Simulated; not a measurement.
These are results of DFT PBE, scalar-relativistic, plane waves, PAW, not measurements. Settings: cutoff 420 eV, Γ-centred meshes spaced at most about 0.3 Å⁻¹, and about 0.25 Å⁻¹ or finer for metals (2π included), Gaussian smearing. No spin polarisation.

These are static total energies at zero pressure.

Compare these two cells of SrTlB₆, each relaxed at this level.

1.

```yaml
crystal:
  lattice:
    - [5.34448, 0.00000, 0.00000]
    - [0.00000, 5.34448, 0.00000]
    - [0.00000, 0.00000, 7.01413]
  atoms:
    - { symbol: Sr, position: [0.00000, 0.00000, 0.50000] }
    - { symbol: Tl, position: [0.00000, 0.00000, 0.00000] }
    - { symbol: B, position: [0.00000, 0.50000, 0.00000] }
    - { symbol: B, position: [0.50000, 0.00000, 0.00000] }
    - { symbol: B, position: [0.64745, 0.64745, 0.50000] }
    - { symbol: B, position: [0.35255, 0.35255, 0.50000] }
    - { symbol: B, position: [0.35255, 0.64745, 0.50000] }
    - { symbol: B, position: [0.64745, 0.35255, 0.50000] }
```

2.

```yaml
crystal:
  lattice:
    - [4.40615, 0.00000, 0.00000]
    - [0.00000, 4.40615, 0.00000]
    - [0.00000, 0.00000, 6.10631]
  atoms:
    - { symbol: Sr, position: [0.00000, 0.00000, 0.50000] }
    - { symbol: Tl, position: [0.00000, 0.00000, 0.00000] }
    - { symbol: B, position: [0.50000, 0.50000, 0.00000] }
    - { symbol: B, position: [0.50000, 0.50000, 0.50000] }
    - { symbol: B, position: [0.50000, 0.00000, 0.13644] }
    - { symbol: B, position: [0.50000, 0.00000, 0.86356] }
    - { symbol: B, position: [0.00000, 0.50000, 0.13644] }
    - { symbol: B, position: [0.00000, 0.50000, 0.86356] }
```

Task: Which would you expect to be lower, and how large is the difference?

Result: Cell 2 is lower, by 171 meV/atom. Cell 1 has space group P4/mmm (No. 123), 25.0 Å³/atom and no gap on its mesh; cell 2 has space group P4/mmm (No. 123), 14.8 Å³/atom and no gap. Counting B atoms around Sr and Tl (those within 1.25 times the shortest such distance or 1.15 times the sum of covalent radii), cell 1 has Sr 4, Tl 4 and cell 2 has Sr 12, Tl 8. Cell 1 holds B–B units of three or more atoms (shortest 1.58 Å); cell 2 holds B–B pairs (shortest 1.67 Å). The denser one is the lower, and pressure would at first widen the difference. Even the lower one lies +1.86 eV/atom against the reference forms of the elements (uncorrected), so neither is stable at this level. In cell 1, around Sr lie 4 B at 2.66 Å and 2 Tl at 3.51 Å; Tl is surrounded by 4 B at 2.67 Å and 2 Sr at 3.51 Å; B on a site of symmetry mmm has 2 Tl at 2.67 Å; 1 more site not described. In cell 2, around Sr lie 2 Tl at 3.05 Å and 12 B at 3.12–3.13 Å; around Tl lie 8 B at 2.36 Å and 2 Sr at 3.05 Å; around B on a site of symmetry 4/mmm lie 8 B at 2.36 Å and 2 B at 3.05 Å (long contacts); 2 more sites not described. Both come from invented guesses.

These runs have no spin–orbit coupling, which can matter for Tl. Cells relaxed within their symmetry can be saddle points.
